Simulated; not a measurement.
Ta₃O: from a trial structure to a relaxed crystal

Level of theory: DFT PBE, scalar-relativistic, plane waves, PAW. Cutoff 420 eV, Γ-centred k mesh, Gaussian smearing, no spin polarisation in the final step.

Ta₃O was placed on the Li3N structure type (P6/mmm, No. 191), with O in place of N, Ta in place of Li, at a guessed volume.

```xyz
4
Lattice="4.0400 0.0000 0.0000 -2.0200 3.4987 0.0000 0.0000 0.0000 4.2638" Properties=species:S:1:pos:R:3 pbc="T T T"
Ta    0.0000    0.0000    2.1319
Ta    0.0000    2.3325    0.0000
Ta    2.0200    1.1662    0.0000
O     0.0000    0.0000    0.0000
```

Cell and atoms relax at zero pressure; the relaxation can't lower the symmetry of the start. After a coarse first stage the cell is made exact in the group found at 0.06 Å.

Formation energies are uncorrected and refer to the elements' standard structures at the same level (O₂ as a molecule).

Q: Which crystal results?

A: It keeps P6/mmm (No. 191). The result has the Li3N structure. Conventional cell: a = 4.638 Å, c = 3.837 Å. Ta on Wyckoff site b (1 atom of the primitive cell) is coordinated by 2 O at 1.92 Å; Ta on Wyckoff site c (2 atoms of the primitive cell) is coordinated by 3 O at 2.68 Å and 3 Ta at 2.68 Å; O is coordinated by 2 Ta at 1.92 Å.

```
Ta O
1.0
     4.63785    0.00000    0.00000
    -2.31892    4.01649    0.00000
     0.00000    0.00000    3.83698
Ta O
3 1
Direct
  0.00000 0.00000 0.50000
  0.33333 0.66667 0.00000
  0.66667 0.33333 0.00000
  0.00000 0.00000 0.00000
```

Q: What are its volume, energy, density and gap?

A: The volume per atom is 17.87 Å³, the density is 12.98 g/cm³ and the energy over the elements is 0.37 eV/atom. The gap on the 12×12×12 mesh is 0 eV (a metal).

The final run used a 12×12×12 mesh on its 4-atom cell and 0.10 eV smearing. For metals, differences of a few meV/atom aren't resolved. Spin–orbit coupling is left out. Symmetry constrained the relaxation, so the result can be a saddle point. The steps took roughly 40 core-seconds in all.

Cost: 3 runs of about 0.68 core-minutes in all, on Intel Xeon 6975P-C (Granite Rapids) (shared hosts).